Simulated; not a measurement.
CaSe (wurtzite) under strain

CaSe (wurtzite) (no longer in that coordination), relaxed with r2SCAN in a plane-wave code. The symmetry is P6_3/mmc (No. 194, hexagonal); conventional cell a = 5.006 Å, c = 5.876 Å, 31.87 Å³ an atom. Around Ca lie 5 Se at 2.89–2.94 Å; around Se lie 5 Ca at 2.89–2.94 Å. The cell started from the wurtzite prototype, but the relaxation took it to the higher symmetry P6_3/mmc (No. 194), so the name no longer describes it.

The axes x, y and z are those of this cell:
```
Ca Se
1.0
     5.00560    0.00000    0.00000
    -2.50280    4.33497    0.00000
     0.00000    0.00000    5.87573
Ca Se
2 2
Direct
  0.33333 0.66667 0.93750
  0.66667 0.33333 0.43750
  0.33333 0.66667 0.43750
  0.66667 0.33333 0.93750
```

Unstrained: With PBE the valence top lies at Γ and the conduction bottom at K, 2.453 eV higher; the smallest vertical gap, at Γ, is 2.576 eV. The r2SCAN gap is indirect, 2.894 eV (Γ to K), below the direct gap of 3.052 eV at Γ. HSE06 gives a direct gap of 3.414 eV at Γ. The lowest empty level at K lies only 32 meV higher, so the place of the conduction bottom isn't settled. Meshes: PBE 6×6×4, r2SCAN 6×6×4, HSE06 6×6×4. Strains are changes of length per length, and xy shears are angles. After each strain the atoms were relaxed again with r2SCAN in this cell and within any symmetry left, so distortions that break it or need a larger cell weren't tested; points keep the names that they have in the unstrained zone. All values are calculated for a non-magnetic cell, which may be hypothetical.

Changes of the least gap in eV (an overlap counts as a negative gap):

| strain | volume change (%) | space group | PBE | r2SCAN | HSE06 | energy rise, r2SCAN (meV/atom) |
| --- | --- | --- | --- | --- | --- | --- |
| xy shear, engineering strain (angle) +1.0 % | 0.0 | P2_1/m | 0.000 | 0.000 | – | 0.0 |
| isotropic +4.0 % on every length | +12.5 | P6_3/mmc | -0.108 | -0.072 | -0.255 | 51.7 |
| uniaxial +1.5 % along x | +1.5 | Cmcm | +0.031 | +0.033 | -0.034 | 1.2 |
| isotropic +2.5 % on every length | +7.7 | P6_3/mmc | -0.018 | +0.018 | -0.156 | 21.1 |

Xy shear, engineering strain (angle) +1.0 %. r2SCAN: the gap goes from 2.894 to 2.894 eV (0.000 eV). Stress change with r2SCAN, compression positive: xx 0.00, yy 0.00, zz 0.00, xy -0.03 GPa.

Isotropic +4.0 % on every length. PBE: the gap goes from 2.453 to 2.345 eV (-0.108 eV); it turns from indirect (Γ → K) to direct (Γ). r2SCAN: the gap goes from 2.894 to 2.823 eV (-0.072 eV); it turns from indirect (Γ → K) to direct (Γ). HSE06: the gap goes from 3.414 to 3.159 eV (-0.255 eV). Stress change with r2SCAN, compression positive: xx -3.55, yy -3.55, zz -4.19 GPa. For HSE06, dE_g/d ln V = -2.2 eV over this step.

Uniaxial +1.5 % along x, other directions held. HSE06: the gap goes from 3.414 to 3.380 eV (-0.034 eV). Stress change with r2SCAN, compression positive: xx -0.76, yy -0.66, zz -0.24 GPa.

Isotropic +2.5 % on every length. PBE: the gap goes from 2.453 to 2.435 eV (-0.018 eV); it turns from indirect (Γ → K) to direct (Γ). r2SCAN: the gap goes from 2.894 to 2.912 eV (+0.018 eV); it turns from indirect (Γ → K) to direct (Γ). HSE06: the gap goes from 3.414 to 3.259 eV (-0.156 eV). Stress change with r2SCAN, compression positive: xx -2.44, yy -2.44, zz -2.88 GPa. For HSE06, dE_g/d ln V = -2.1 eV over this step.

The runs are scalar-relativistic, without spin-orbit coupling.

The meshes of the hybrids are coarse, so their gaps aren't converged to the digits shown.

Wall time of the runs with 4 atoms in the input: PBE single point (5 runs), 3.7 to 10 s each; r2SCAN single point (5 runs), 8.1 to 21 s each; HSE06 single point (4 runs), 4.7 to 7 min each. They ran on 4 threads of Intel Xeon at 2.5 GHz (Skylake/Cascade Lake). Launch command: `dft run input.yaml --threads 4 --pin off --max-ram 4608MiB --backend cpu --events-out ev --progress --plain --runs-dir out`. This isn't a like-for-like benchmark. The hosts were shared, and the program was a development build.
